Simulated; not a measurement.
SrCo₂P₂ in the ThCr2Si2-type structure

Method: r²SCAN, scalar-relativistic; collinear spin; PAW, 500 eV, 10×10×10 k-mesh, Gaussian smearing of 0.05 eV; PAW files: the program's generated set soft_2.

```
CELL_PARAMETERS angstrom
-1.89314 1.89314 5.73837
1.89314 -1.89314 5.73837
1.89314 1.89314 -5.73837
ATOMIC_POSITIONS crystal
Sr 0.00000 0.00000 0.00000
Co 0.75000 0.25000 0.50000
Co 0.25000 0.75000 0.50000
P 0.34642 0.34642 0.00000
P 0.65358 0.65358 0.00000
```

The start was a prototype's sites filled with these elements; the Crystallography Open Database holds the compound in this structure.

Magnetic state: ferromagnetic, site spin moments Co 0.55 μB.

The run above is the reference. The same cell was run again with other input settings; several of them aren't fit for production, so the rows show the settings' effect and aren't properties of the material.

```tsv
keys changed	outcome	ΔE (meV/atom)	P (GPa)	gap on the mesh (eV)	cell moment (μB)	largest force component (eV/Å)	SCF iterations	rough core-seconds	new warnings
none (reference)	converged	0.0	0.0	metal	1.03	0.001	–	–	–
hamiltonian.xc: "r2scan" → "lda"; kpoints.mp_grid.grid: [10, 10, 10] → [7, 7, 7]	converged	–	-6.2	metal	0.94	0.030	13	30	–
basis.ecutrho_ratio: 4 → 6; hamiltonian.pseudopotentials: {"kind": "nc", "accuracy": "standard"}	converged	–	-13.6	metal	0.96	1.350	16	150	cutoff below recommended; pbe made norm conserving files
scf.algorithm: "direct_min"; basis.xc_grid: 4; basis.ecutrho_ratio: 4 → 8	converged	0.0	0.0	metal	1.03	0.001	17	700	–
scf.eigensolver.kind: "davidson"	converged	0.0	0.0	metal	1.03	0.001	21	240	–
```

ΔE is the energy with the smearing extrapolated to zero. It is left out where the change alters the Hamiltonian or the spin treatment. The varied runs start from atomic densities (corrected by the program's trained start where that serves), with the default search for lower states unless a row changes it, while the reference went on from a saved state, so a magnet may end in another state whatever the setting.

Q: What happens with these changes: scf.occupations.method: "gaussian" → "cold"; scf.occupations.width: 0.05 → 0.15?

A: outcome converged, ΔE (meV/atom) 0.2, P (GPa) 0.1, gap on the mesh (eV) metal, cell moment (μB) 1.06, largest force component (eV/Å) 0.024, SCF iterations 23, rough core-seconds 220.

Q: What happens with these changes: scf.occupations.method: "gaussian" → "tetrahedron"; scf.occupations.width: 0.05 → null?

A: outcome converged, ΔE (meV/atom) -0.1, P (GPa) 0.1, gap on the mesh (eV) metal, cell moment (μB) 1.10, largest force component (eV/Å) 0.024, SCF iterations 21, rough core-seconds 240, new warnings band table not solved further; tetrahedron derivatives may miss energy slope.

Other pseudopotential files need their own cutoff; where it is too low, pressure and moments show the cutoff and not the files.

Of the reference: The run wasn't fully tested for a lower electronic state. Site moments are of spin, integrated over atomic spheres.

Hardware used for the timed runs behind this: 4 threads of Arm Neoverse V1. The hosts were shared with other jobs. The program was a development build.
